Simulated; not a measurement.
input.yaml

```yaml
crystal:
  lattice:
    - [2.2580750172, 0.0, 0.0]
    - [-1.1290375086, 1.9555503286, 0.0]
    - [0.0, 0.0, 3.5503490472]
  atoms:
    - { symbol: Be, position: [0.3333333333, 0.6666666667, 0.25] }
    - { symbol: Be, position: [0.6666666667, 0.3333333333, 0.75] }
hamiltonian:
  xc: pbesol
  pseudopotentials:
    kind: paw
    paw:
      Be: "pseudopotentials/Be.paw"
basis:
  ecutwfc: 420
  fft_grid_basis: typed
kpoints:
  mp_grid: { grid: [26, 26, 15], shift: [0, 0, 0] }
magnetization:
  spin_polarized: false
scf:
  occupations: { method: fermi_dirac, width: 0.1 }
```

Terminal output

```
Warning: the record states the generating functional pbe (its physics header spells it `PBE`), which answers neither for hamiltonian.xc's functional nor for the pbesol family's — results may be inconsistent (PPs are generated against a specific XC)
Engine: dft, x86_64-unknown-linux-gnu
Pseudopotentials: kind: paw
Pseudopotential: Be, paw, valence charge 2, recommended cutoff 420 eV (normal) 
Functional definition: PBEsol
  exchange = pbesol_x
  correlation = pbesol_c
Crystal: 2 atoms, lattice volume = 15.678 Å³
Basis set: ecut = 420 eV, 311 PW (Γ)
Bands: 6, of which v1, the nominal top of the filled ones, is band 2 counted from 1 (1 counted from 0)
Symmetry: 24 space group operations
Space group: P63/mmc (ITA 194), of the structure as read, at distance tolerance 2.5e-5 Å
k-points: 560 of 10140
Non-local potential: Be, projectors of the file, l = 0: 2, l = 1: 2, l = 2: 1
PAW form: soft (Blöchl's): semilocal exchange-correlation on the pseudo side does not see the compensation charge
PAW frozen core: Be, regenerated for the run's functional, and the local potential with it (the file was generated under x = pbe(κ = 0.804, μ = 0.2195149727645171), c = pbe(β = 0.06672455060314922))
PAW one-centre angular grid: Be, 110 points (default); XC on 64 Gauss nodes
Initial density: superposition of atomic densities (neutral atoms: chi_scale 0, normalization atom), corrected by the library's trained network
Initial wavefunctions: pseudopotential atomic-orbital guess
Functional: x = pbesol(κ = 0.804, μ = 0.12345679012345678), c = pbesol(β = 0.046)
SCF iter   1: F=—  HF=-180.704293 eV  |F-HF|=—  |Δ(HF+E_count)|=         —  Δρ=1.60e-3  dr2=3.06e-4  ethr=1.77e-3  ⟨swp⟩=5.4  Hψ=29269  notcnv=0
SCF iter   2: F=—  HF=-180.704210 eV  |F-HF|=—  |Δ(HF+E_count)|=   8.20e-5  Δρ=9.82e-4  dr2=1.17e-4  ethr=7.65e-6  ⟨swp⟩=1.3  Hψ=7996  notcnv=0
SCF iter   3: F=—  HF=-180.704152 eV  |F-HF|=—  |Δ(HF+E_count)|=   5.87e-5  Δρ=2.57e-5  dr2=4.49e-8  ethr=2.93e-6  ⟨swp⟩=1.0  Hψ=3363  notcnv=0
SCF iter   4: F=—  HF=-180.704151 eV  |F-HF|=—  |Δ(HF+E_count)|=   6.42e-7  Δρ=5.53e-6  dr2=3.92e-9  ethr=1.12e-9  ⟨swp⟩=2.0  Hψ=4497  notcnv=0
iter 5 did not close the SCF: its close was put off for the readings that it lacked (scf_convergence_deferred on its scf_iter line)
SCF iter   5: F=-180.704151 eV  HF=-180.704151 eV  |F-HF|=2.13e-12  |Δ(HF+E_count)|=   1.21e-9  Δρ=2.91e-7  dr2=8.78e-12  ethr=9.80e-11  ⟨swp⟩=1.0  Hψ=3360  notcnv=0
SCF iter   6: F=-180.704151 eV  HF=-180.704151 eV  |F-HF|=1.14e-13  |Δ(HF+E_count)|=  2.13e-12  Δρ=2.99e-8  dr2=7.75e-14  ethr=1.00e-12  ⟨swp⟩=1.0  Hψ=8404  notcnv=0
SCF 1 converged in 6 iterations: F = -180.704151 eV  dr2 = 7.75e-14
SCF converged after 6 iterations
Free energy (F): -180.704151 eV
Harris-Foulkes:  -180.704151 eV  (|F-HF|=1.14e-13)
Internal energy: -180.701129 eV  (E = F + TS)
E sigma→0 (E₀):  -180.702640 eV
Entropy (-TS):   -0.003023 eV (-1.511 meV/atom)
Fermi energy:    8.233994 eV
--- Per-component energies (eV) ---
  E_band       = 12.402410
  E_kinetic    = 42.368674
  E_local      = 5.688894  (includes V_loc(G=0)·N_el)
  E_nonlocal   = 8.867165
  E_hartree    = 0.082376
  E_xc         = -39.524801
  E_vxc        = -41.946057  (∫ρ·V_xc dr)
  E_paw        = -114.476493  (= ΣΔE_a)
  E_vpaw       = -2.741017  (= ΣTr[D̂ρ^β])
  E_aug_tail   = -0.000001  (compensation charges beyond the density's cutoff)
  E_ewald      = -83.726005
  E_core_change = 0.019063  (= ΣΔE_core)
  E_smearing   = -0.003023  (= −TS)
  E_closure    = 0.000000  (closes the sum)
  Σ components = -180.704151   (vs F -180.704151, Δ=0.00e0)
```

Run time: the run behind this (2 atoms in its input) took 5.5 s of wall time on one thread (processor not recorded). The program was a development build.
